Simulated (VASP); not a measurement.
# SiC in VASP: one cell, several levels of theory

What does VASP give for SiC in the zincblende structure, the cell held fixed? Runs: HSE06, PBE0.

Code: VASP 6.6.1. PAW datasets, plane waves. No spin polarisation and no zero-point or thermal motion.

### Step 1. The structure to begin with

The cell comes from an earlier relaxation with r2SCAN in another program.

Space group F-43m (No. 216), cubic; conventional cell a = 4.356 Å, 10.33 Å³ an atom. Near Si stand 4 C at 1.89 Å; near C stand 4 Si at 1.89 Å.

The structure in full:

```cif
data_structure
_symmetry_space_group_name_H-M 'F-43m'
_symmetry_Int_Tables_number 216
_cell_length_a 4.3561
_cell_length_b 4.3561
_cell_length_c 4.3561
_cell_angle_alpha 90.000
_cell_angle_beta 90.000
_cell_angle_gamma 90.000
_cell_volume 82.66
loop_
_atom_site_label
_atom_site_type_symbol
_atom_site_symmetry_multiplicity
_atom_site_Wyckoff_symbol
_atom_site_fract_x
_atom_site_fract_y
_atom_site_fract_z
_atom_site_occupancy
Si1 Si 4 a 0.00000 0.00000 0.00000 1
C1 C 4 d 0.25000 0.25000 0.75000 1
```

### Step 2. HSE06 at this geometry

PBE orbitals are made first, and the hybrid starts from them.

The input, INCAR (PBE start):

```
ENCUT = 520.000000
SIGMA = 0.010000
EDIFF = 1.00e-05
GGA = PE
PREC = Accurate
ISMEAR = 0
NBANDS = 11
NELM = 120
LASPH = .TRUE.
LCHARG = .FALSE.
LWAVE = .TRUE.
LREAL = .FALSE.
```

The input, INCAR:

```
AEXX = 0.250000
ENCUT = 520.000000
HFSCREEN = 0.207900
SIGMA = 0.010000
EDIFF = 1.00e-07
ALGO = Normal
GGA = PE
PREC = Accurate
PRECFOCK = Fast
IBRION = -1
ISIF = 2
ISMEAR = 0
ISTART = 1
NBANDS = 11
NELM = 120
NSW = 0
LASPH = .TRUE.
LCHARG = .FALSE.
LHFCALC = .TRUE.
LWAVE = .FALSE.
LREAL = .FALSE.
```

The input, KPOINTS:

```
KPOINTS created by Atomic Simulation Environment
0
Gamma
8 8 8
0 0 0
```

The input, KPOINTS_OPT:

```
special points
6
Reciprocal
0.0000000000 0.0000000000 0.0000000000 1
0.5000000000 0.0000000000 0.5000000000 1
0.5000000000 0.2500000000 0.7500000000 1
0.3750000000 0.3750000000 0.7500000000 1
0.5000000000 0.5000000000 0.5000000000 1
0.6250000000 0.2500000000 0.6250000000 1
```

The input, POSCAR:

```
Si C
 1.0000000000000000
    -0.0000000000000000    2.1780523603502222    2.1780523603502222
     2.1780523603502222   -0.0000000000000000    2.1780523603502222
     2.1780523603502222    2.1780523603502222    0.0000000000000000
 Si  C
   1   1
Cartesian
  0.0000000000000000 -0.0000000000000000 -0.0000000000000000
  1.0890261801751111  1.0890261801751111  1.0890261801751111
```

Potentials: the recommended PBE PAW datasets, 8 valence electrons in the neutral cell.

Command:

```console
$ mpirun -np 1 vasp_std
```

### Step 3. PBE0 at this geometry

PBE orbitals are made first, and the hybrid starts from them.

INCAR (PBE start) is that of step 2.

Edit INCAR of step 2 so:

```diff
@@ -2,3 +2,2 @@
 ENCUT = 520.000000
-HFSCREEN = 0.207900
 SIGMA = 0.010000
@@ -21 +20,2 @@
 LREAL = .FALSE.
+HFRCUT = -1
```

KPOINTS is that of step 2.

KPOINTS_OPT is that of step 2.

POSCAR is that of step 2.

Before running it: what results should come out? Wanted: for each run, gap; pressure.

As calculated:

```
level  gap (eV)  pressure (GPa)
HSE06      2.23           -1.50
 PBE0      2.95           -1.67
```

In words: The gap spans 2.23 eV (HSE06) to 2.95 eV (PBE0). A measured gap is 2.417 eV (indirect; 2 K; a printed reference work, data compilation). The misses are: HSE06 -0.19, PBE0 +0.54 eV; HSE06 comes nearest. 2 values of this kind are on record (2.4 to 2.417 eV); this one was drawn at random. The calculation is for fixed nuclei; the measurement holds lattice motion too.

**Sources of the measured values.**

A printed reference work, data compilation reports, for a bulk crystal of SiC at 2 K: band gap 2.417 ± 0.001 eV (indirect).

Wall-clock times with 2 atoms in the input: PBE0 single point, 17 min; HSE06 single point, 19 min. They ran on one MPI rank of Intel Xeon Platinum 8488C. This isn't a like-for-like benchmark. The hosts were shared, so the times are rough.
